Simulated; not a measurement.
## Settings compared: RbLaS₂

Run with:

```bash
dft run input.yaml --threads 1 --pin off --max-ram 2560MiB --backend cpu --events-out ev --progress --plain --runs-dir out
```

The input file (plane waves):

```yaml
crystal:
  lattice:
    - [2.088202, 3.616868, 0.0]
    - [-2.088202, 3.616868, 0.0]
    - [0.0, -2.411245, 7.68816]
  atoms:
    - { symbol: La, position: [0.5, 0.5, 0.5] }
    - { symbol: S, position: [0.2321, 0.2321, 0.6963] }
    - { symbol: S, position: [0.7679, 0.7679, 0.3037] }
    - { symbol: Rb, position: [0.0, 0.0, 0.0] }
  symmetry: { tolerance: 0.0003 }
kpoints:
  mp_grid: { grid: [5, 5, 5], shift: [0, 0, 0] }
magnetization:
  spin_polarized: false
scf:
  occupations: { method: fermi_dirac, width: 0.0404 }
hamiltonian:
  pseudopotentials: { kind: paw }
  xc: r2scan
basis:
  ecutwfc: 500
output:
  forces: true
  stress: true
  eigenvalues: true
  write_density: true
  write_potential: true
  elf: true
  volumetric_format: npy
```

Origin of the cell: a known structure type with other elements, at an estimated volume, so it need not be a known compound.

Output of this run (shortened):

```
SCF iter   1: F=—  HF=-11362.860411 eV  Δρ=5.75e-3  dr2=5.64e-2  dr2_τ=1.64e-2
SCF iter   2: F=—  HF=-11362.917564 eV  Δρ=2.72e-3  dr2=7.23e-3  dr2_τ=5.44e-4
SCF iter   3: F=—  HF=-11362.916670 eV  Δρ=7.15e-4  dr2=3.16e-4  dr2_τ=3.93e-5
SCF iter   4: F=—  HF=-11362.916789 eV  Δρ=1.40e-4  dr2=2.52e-5  dr2_τ=1.72e-6
SCF iter   5: F=—  HF=-11362.916797 eV  Δρ=3.00e-5  dr2=1.13e-6  dr2_τ=2.04e-7
SCF iter   6: F=-11362.916797 eV  HF=-11362.916797 eV  Δρ=6.86e-6  dr2=8.69e-8  dr2_τ=4.98e-9
SCF 1 converged in 6 iterations: F = -11362.916797 eV  dr2 = 8.69e-8
SCF converged after 6 iterations
Free energy (F): -11362.916797 eV
Harris-Foulkes:  -11362.916797 eV  (|F-HF|=2.33e-9)
Internal energy: -11362.916797 eV  (E = F + TS)
E sigma→0 (E₀):  -11362.916797 eV
Fermi energy:    7.064807 eV
--- Per-component energies (eV) ---
  E_band       = -143.335761
  E_kinetic    = 603.208623
  E_local      = -1196.033322  (includes V_loc(G=0)·N_el)
  E_nonlocal   = 323.723145
  E_hartree    = 358.494994
  E_xc         = -443.901305
  E_vxc        = -504.876112  (∫ρ·V_xc dr)
  E_paw        = -9292.326020  (= ΣΔE_a)
  E_vpaw       = -111.568998  (= ΣTr[D̂ρ^β])
  E_aug_tail   = 0.000002  (compensation charges beyond the density's cutoff)
  E_vtau       = 25.220685  (kinetic-family band-sum trace: ∫τ·v_τ [+ j·A + Jᵃ·Aᵃ] dr)
  E_ewald      = -1715.784965
  E_core_change = -0.297948  (= ΣΔE_core)
  E_smearing   = -0.000000  (= −TS)
  Σ components = -11362.916797   (vs F -11362.916797, Δ=0.00e0)
--- Forces (eV/Å), atoms counted from 1 ---
  atom   1  La     0.000000    -0.000000     0.000000
  atom   2  S     -0.000000     0.000000     0.528154
  atom   3  S     -0.000000    -0.000000    -0.528154
  atom   4  Rb    -0.000000     0.000000     0.000000
  max |Σ_I F_I| component: 1.11e-16 eV/Å
--- Stress (GPa, compression-positive) ---
        4.830205       0.000000       0.000000
        0.000000       4.830205      -0.000000
        0.000000      -0.000000       2.488752
  P = ⅓ Tr σ = 4.0497 GPa (40.497 kbar)
```

The same input was run again with these changes:

1. `scf.lower_state_search` default → "off"; `kpoints.mp_grid.shift` [0, 0, 0] → [0.5, 0.5, 0.5]; `kpoints.mp_grid.grid` [5, 5, 5] → [2, 2, 2]
2. `scf.initial_density.chi_scale` default → 0.1
3. `scf.occupations.method` fermi_dirac → cold; `scf.occupations.width` 0.0404 → 0.025; typed moments: none
4. `scf.initial_density.chi_scale` default → 0.1; `scf.occupations.width` 0.0404 → 0.01

```json
{"run": "base", "end": "converged", "SCF iterations": "6", "P (GPa)": "4.05", "max force component (eV/Å)": "0.528", "gap on mesh (eV)": "3.01", "moment (μB)": "–", "ΔE(σ→0) (meV/atom)": "0"}
{"run": "1", "end": "converged", "SCF iterations": "7", "P (GPa)": "4.00", "max force component (eV/Å)": "0.551", "gap on mesh (eV)": "3.58", "moment (μB)": "–", "ΔE(σ→0) (meV/atom)": "-10.95"}
{"run": "2", "end": "converged", "SCF iterations": "7", "P (GPa)": "4.05", "max force component (eV/Å)": "0.528", "gap on mesh (eV)": "3.01", "moment (μB)": "–", "ΔE(σ→0) (meV/atom)": "0.00"}
{"run": "3", "end": "converged", "SCF iterations": "6", "P (GPa)": "4.05", "max force component (eV/Å)": "0.528", "gap on mesh (eV)": "3.01", "moment (μB)": "–", "ΔE(σ→0) (meV/atom)": "0.00"}
{"run": "4", "end": "converged", "SCF iterations": "7", "P (GPa)": "4.05", "max force component (eV/Å)": "0.528", "gap on mesh (eV)": "3.01", "moment (μB)": "–", "ΔE(σ→0) (meV/atom)": "0.00"}
```

Energies are compared only where functional, datasets, charge and starting cell are the same.

Not properties of the system: run 1 (too coarse or loose: `kpoints.mp_grid.grid` = [2, 2, 2]).

Caveats of the base run: no spin-orbit coupling, though heavy elements are present.

Run 1: the k mesh keeps only part of the crystal's symmetry.

The base run ran for 5.2 s on 1 thread of Intel(R) Xeon(R) 6975P-C (Granite Rapids) (shared host), peak memory 0.77 GiB, from the program's own first density.
